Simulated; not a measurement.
## Relaxing an invented AlB₂Sb₃ structure

Method: DFT PBE, scalar-relativistic, plane waves, PAW. Cutoff 420 eV, Gaussian smearing, Γ-centred meshes. Cell and atoms relax first on a coarse mesh, the cell is then made exact in the group found at 0.06 to 0.08 Å, and last on a converged mesh; the steps can't lower the symmetry of their start. No spin polarisation.

This trial cell of AlB₂Sb₃ was written down by chemical analogy (P3m1, No. 156). Its size is a guess.

```cif
data_structure
_symmetry_space_group_name_H-M 'P3m1'
_symmetry_Int_Tables_number 156
_cell_length_a 3.7940
_cell_length_b 3.7940
_cell_length_c 9.2920
_cell_angle_alpha 90.000
_cell_angle_beta 90.000
_cell_angle_gamma 120.000
_cell_volume 115.83
loop_
_atom_site_label
_atom_site_type_symbol
_atom_site_symmetry_multiplicity
_atom_site_Wyckoff_symbol
_atom_site_fract_x
_atom_site_fract_y
_atom_site_fract_z
_atom_site_occupancy
Al1 Al 1 a 0.00000 0.00000 0.00000 1
B1 B 1 c 0.66667 0.33333 0.33333 1
B2 B 1 b 0.33333 0.66667 0.66667 1
Sb1 Sb 1 c 0.66667 0.33333 0.58333 1
Sb2 Sb 1 a 0.00000 0.00000 0.25000 1
Sb3 Sb 1 b 0.33333 0.66667 0.91667 1
```

The zero of energy is the elements' standard structures at the same level; no fitted shifts are applied.

Question: What does it relax into?

Answer: The symmetry stays P3m1 (No. 156). The volume per atom grows by 13.9 %, from 19.3 to 22.0 Å³. The shortest distance goes from 2.32 Å (Al–Sb and B–Sb) to 2.29 Å (B–Sb). Conventional cell: a = 3.923 Å, c = 9.900 Å. Al is surrounded by 4 Sb at 2.55–2.69 Å; B on its first site is surrounded by 4 Sb at 2.29–2.38 Å; around B on its second site lie 4 Sb at 2.30–2.37 Å; Sb on its first site is surrounded by 4 B at 2.29–2.37 Å; around Sb on its second site lie 3 B at 2.38 Å and 1 Al at 2.69 Å; 1 more site not described.

```
Al B Sb
1.0
     3.92281    0.00000    0.00000
    -1.96140    3.39725    0.00000
     0.00000    0.00000    9.89961
Al B Sb
1 2 3
Direct
  0.00000 0.00000 0.00421
  0.66667 0.33333 0.35012
  0.33333 0.66667 0.65293
  0.66667 0.33333 0.58140
  0.00000 0.00000 0.27636
  0.33333 0.66667 0.88497
```

Question: How does it come out in energy, and is it a metal?

Answer: The formation energy is +0.36 eV/atom and the gap on the 12×12×4 mesh of the 6-atom cell is 0 eV (the bands overlap slightly).

A positive value: parting into the elements would lower its energy.

The last run used Gaussian smearing of 0.10 eV. Spin–orbit coupling, which can matter for Sb, is left out. The zero gap may come from the functional, which often closes small gaps, or the cell may be a true semimetal. Symmetry constrained the relaxation, so the result can be a saddle point. Another cell of the same search, in Cmc2_1, lies 76 meV/atom lower, so this cell isn't the stable form at this level.

Time and hardware: 3 of the runs behind this (PBE cell relaxation; inputs of 6 to 12 atoms) took 22 s to 5.6 min of wall time each, on one thread of Intel Xeon at 2.7 GHz. Launch command: `dft run input.yaml --threads 1 --pin off --max-ram 2560MiB --backend cpu --events-out ev --progress --plain --runs-dir out`. The hosts were shared, so the times are rough. The program was a development build.
